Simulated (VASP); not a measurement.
Be3C, 4 atoms in the cell. The structure is tetragonal, space group I4/mmm (No. 139). The conventional cell has a = 3.114 Å, b = 3.114 Å, c = 6.825 Å, α = 90.00°, β = 90.00°, γ = 90.00°. Be (site symmetry -4m2) has 8 Be at 2.20 to 2.31 Å and 4 C at 2.31 Å as nearest neighbours. Be (site symmetry 4/mmm) is surrounded by 4 C at 2.20 Å and 8 Be at 2.31 Å. Around C (site symmetry 4/mmm) lie 12 Be at 2.20 to 2.31 Å. The cell was built by a generator and needn't be a form met in nature.

* Program: VASP 6.6.1
* Task: relaxation of cell and atoms
* Functional: r2SCAN
* Dispersion: rVV10
* Potentials or basis: VASP PAW PBE potentials, release 64 (Be, C)
* Cutoff: 600 eV
* k mesh: 12 × 12 × 12
* Occupations: gaussian, width 0.05 eV
* Spin: no spin polarisation
* Further INCAR settings: ALGO = Normal; EDIFF = 1e-07; IBRION = 2; EDIFFG = -0.02; NSW = 60; ISIF = 3

Potentials or basis: VASP PAW PBE potentials, release 64 (Be, C).

Command:

```bash
$ cat potpaw_PBE.64/Be/POTCAR potpaw_PBE.64/C/POTCAR > POTCAR
$ mpirun -np 1 vasp_std > vasp.out
```

Hardware: 1 thread of AMD EPYC 7R43 64-Core Processor (Zen 3), on a shared host.

**Question.** How long does it take, and how much memory?

**Answer.** It took 30 min on 1 thread of AMD EPYC 7R43 64-Core Processor (Zen 3) (shared host), peak memory 0.33 GiB. Counts: scf iterations 62, k points 163, ion steps 7.
